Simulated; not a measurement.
Below is a relaxed structure of ScAl3N4. The cell was found from a structure generator's guess, not taken from experiment.

All numbers below come from DFT PBE, scalar-relativistic, plane waves, PAW. Cutoff 420 eV, Γ-centred mesh, Gaussian smearing, no spin polarisation.

```
CELL_PARAMETERS angstrom
4.52893 0.00000 0.00000
0.00000 4.52893 0.00000
0.00000 0.00000 4.52893
ATOMIC_POSITIONS crystal
Sc 0.50000 0.50000 0.50000
Al 0.50000 0.00000 0.00000
Al 0.00000 0.00000 0.50000
Al 0.00000 0.50000 0.00000
N 0.76272 0.23728 0.76272
N 0.76272 0.76272 0.23728
N 0.23728 0.23728 0.23728
N 0.23728 0.76272 0.76272
```

Formation energies are uncorrected and refer to the elements' standard structures at the same level (N₂ as a molecule).

(1) Find its symmetry and describe it.

(2) How far does it lie from the elements in energy?

(3) Is it a metal?

Answers

(1) P-43m (No. 215), with Sc and Al ordered on zinc blende sites. Conventional cell: a = 4.529 Å. Around Sc lie 4 N at 2.06 Å; around Al lie 4 N at 1.93 Å; around N lie 3 Al at 1.93 Å and 1 Sc at 2.06 Å.

(2) −1.328 eV/atom.

(3) No, the gap on the 6×6×6 mesh is 3.26 eV.

The last run used a 6×6×6 mesh for its 8-atom cell and Gaussian smearing of 0.02 eV. Kohn–Sham gaps at this level usually fall short of measured ones. Symmetry constrained the relaxation, so the result can be a saddle point. Another cell of ScAl3N4 relaxed alike, in P-4m2, lies 19 meV/atom lower, so this cell isn't the stable form at this level.

Wall-clock times with 8 atoms in the input, where recorded: PBE single point, 1.5 s; PBE cell relaxation (3 runs), 5.9 to 17 s each. They ran on one thread of Intel Xeon 6975P-C (Granite Rapids). Launch command: `dft run input.yaml --threads 1 --pin off --max-ram 2560MiB --backend cpu --events-out ev --progress --plain --runs-dir out`. Each time covers all that its run computed. The hosts were shared, so the times are rough. The program was a development build.
